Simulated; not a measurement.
Method: DFT PBE, scalar-relativistic, plane waves, PAW. Settings: cutoff 420 eV, Γ-centred meshes spaced at most about 0.3 Å⁻¹, and about 0.25 Å⁻¹ or finer for metals (2π included), Gaussian smearing. Spin is collinear in cells that carry moments; the others ran without spin or lost their moments.

Each guess is relaxed in cell and atoms at zero pressure, on a coarse mesh first where it starts far from rest and then on a converged one. The steps can't lower the symmetry of the start, but it can rise. Energies are static (0 K, no zero-point motion).

Two unrelaxed guesses for Ta2AlF3:

Guess 1.

Space group P4/mmm (No. 123). a = 3.066 Å, b = 3.066 Å, c = 10.249 Å, α = 90.00°, β = 90.00°, γ = 90.00°
```csv
atom,site,symmetry,x,y,z
Ta,2h,4mm,0.5000,0.5000,0.8474
Al,1d,4/mmm,0.5000,0.5000,0.5000
F,1a,4/mmm,0.0000,0.0000,0.0000
F,2g,4mm,0.0000,0.0000,0.7146
```

Guess 2.

Space group P-4m2 (No. 115). a = 4.063 Å, b = 4.063 Å, c = 5.786 Å, α = 90.00°, β = 90.00°, γ = 90.00°
```csv
atom,site,symmetry,x,y,z
Ta,2g,2mm.,0.0000,0.5000,0.2679
Al,1d,-4m2,0.0000,0.0000,0.5000
F,1b,-4m2,0.5000,0.5000,0.0000
F,1a,-4m2,0.0000,0.0000,0.0000
F,1c,-4m2,0.5000,0.5000,0.5000
```

Task: Which guess leads to the lower structure, and by how much?

Result: Guess 1 ends lower, by 197 meV/atom. Guess 1: P4/mmm at 16.1 Å³/atom → P4/mmm at 17.5 Å³/atom; Guess 2: P-4m2 at 15.9 Å³/atom → P-4m2 at 15.7 Å³/atom. Counting F atoms around Al and Ta (those within 1.25 times the shortest such distance or 1.15 times the sum of covalent radii; the shortest distance is added where it is long for a bond), the end of guess 1 has Ta 8, Al 8 from 3.9 Å and the end of guess 2 has Ta 6, Al 2 from 2.4 Å. End of guess 1. Conventional cell: a = 2.942 Å, c = 12.104 Å. Around Ta lie 8 F at 2.44–2.52 Å and 5 Ta at 2.85–2.94 Å; Al is surrounded by 4 Al at 2.94 Å; F on a site of symmetry 4/mmm is surrounded by 8 Ta at 2.52 Å, 2 F at 2.71 Å and 4 F at 2.94 Å; 1 more site not described. End of guess 2. Conventional cell: a = 4.420 Å, c = 4.806 Å. Al has 2 F at 2.40 Å and 4 Ta at 2.43 Å; Ta has 2 Al at 2.43 Å, 2 F at 2.43 Å and 4 F at 2.61 Å; around F on its first site lie 2 F at 2.40 Å, 4 Ta at 2.61 Å and 4 F at 3.13 Å; 2 more sites not described.

Ends held by symmetry can be saddle points. Neither end is the lowest form computed: that has space group R-3m (No. 166) and lies 0.80 eV/atom below the better end. Weakly bound directions are ill-defined at this level, which has no dispersion term (P4/mmm), and this can change margins and order among such cells. These runs have no spin–orbit coupling, which can matter for Ta. The magnetic state reached may not be the lowest. Some types were kept out of the candidates beforehand, so the set may lack a known form.
